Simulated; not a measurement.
**ZrAs (zincblende structure)**

Method: r²SCAN, scalar-relativistic; no spin polarisation; PAW, 500 eV, 10×10×10 k-mesh, Gaussian smearing of 0.05 eV. The datasets are the program's generated set soft_2.

```
Zr As
1.0
     0.00000    3.01868    3.01868
     3.01868    0.00000    3.01868
     3.01868    3.01868    0.00000
Zr As
1 1
Direct
  0.00000 0.00000 0.00000
  0.25000 0.25000 0.25000
```

This is a trial structure; measured cells of the compound in the Crystallography Open Database are in space group P63/mmc.

The run above is the reference. The same cell was run again with other input settings; several of them aren't fit for production, so the rows show the settings' effect and aren't properties of the material.

| keys changed | outcome | ΔE (meV/atom) | P (GPa) | gap on the mesh (eV) | cell moment (μB) | largest force component (eV/Å) | SCF iterations | rough core-seconds | new warnings |
| --- | --- | --- | --- | --- | --- | --- | --- | --- | --- |
| none (reference) | converged | 0.0 | 0.0 | metal | – | 0.000 | – | – | – |
| basis.ecutwfc: 500 → "29.4 Ry" | converged | 3.1 | 0.0 | metal | – | 0.000 | 8 | 10 | cutoff below recommended |
| basis.ecutwfc: 500 → "250 eV"; basis.ecutrho_ratio: 4 → 12; scf.occupations.width: 0.05 → null; scf.occupations.method: "gaussian" → "tetrahedron" | converged | 484.0 | 0.1 | metal | – | 0.000 | 8 | 7 | band table not solved further; cutoff below recommended; tetrahedron derivatives may miss energy slope |
| hamiltonian.xc: "r2scan" → "lda"; scf.mixing.algorithm: "anderson"; scf.mixing.beta: 0.7; scf.mixing.ndim: 4 | converged | – | -3.8 | metal | – | 0.000 | 7 | 9 | – |
| scf.eigensolver.kind: "davidson" | converged | 0.0 | 0.0 | metal | – | 0.000 | 8 | 14 | – |
| scf.algorithm: "direct_min" | converged | 0.0 | 0.0 | metal | – | 0.000 | 5 | 26 | – |

These changes also left energy (to 0.1 meV/atom), pressure, gap, moment and forces as in the reference: scf.n_extra_bands: 8; accuracy: "low" | basis.xc_grid: 3; scf.convergence.dr2_threshold: 1e-05; accuracy: "medium".

ΔE is the energy with the smearing extrapolated to zero. It is left out where the change alters the Hamiltonian or the spin treatment. The varied runs start from atomic densities (corrected by the program's trained start where that serves), with the default search for lower states unless a row changes it.

**Question.** What happens with these changes: hamiltonian.hubbard: {"sites": [{"species": "Zr", "l": "d", "u_eff": 5.0}], "double_counting": "fll"}; scf.lower_state_search: "off"?

**Answer.** outcome converged, P (GPa) 4.5, gap on the mesh (eV) metal, largest force component (eV/Å) 0.000, SCF iterations 8, rough core-seconds 16, new warnings filled band counts differ across k points.

**Question.** What happens with these changes: basis.ecutwfc: 500 → "600 eV"; scf.mixing.algorithm: "anderson"; scf.mixing.beta: 0.05; scf.mixing.ndim: 8?

**Answer.** outcome converged, ΔE (meV/atom) -1.1, P (GPa) 0.0, gap on the mesh (eV) metal, largest force component (eV/Å) 0.000, SCF iterations 19, rough core-seconds 40.

Changing scf.eigensolver.kind only steers the path to self-consistency, so the energy stays within 0.5 meV/atom.

Changing scf.algorithm only steers the path to self-consistency, so the energy stays within 0.5 meV/atom.

Of the reference: The cell is a metal with an odd number of electrons, and spin polarisation wasn't tried.

Hardware used for the timed runs behind this: 2 threads of Arm Neoverse V2. The hosts were shared, and the program was a development build.
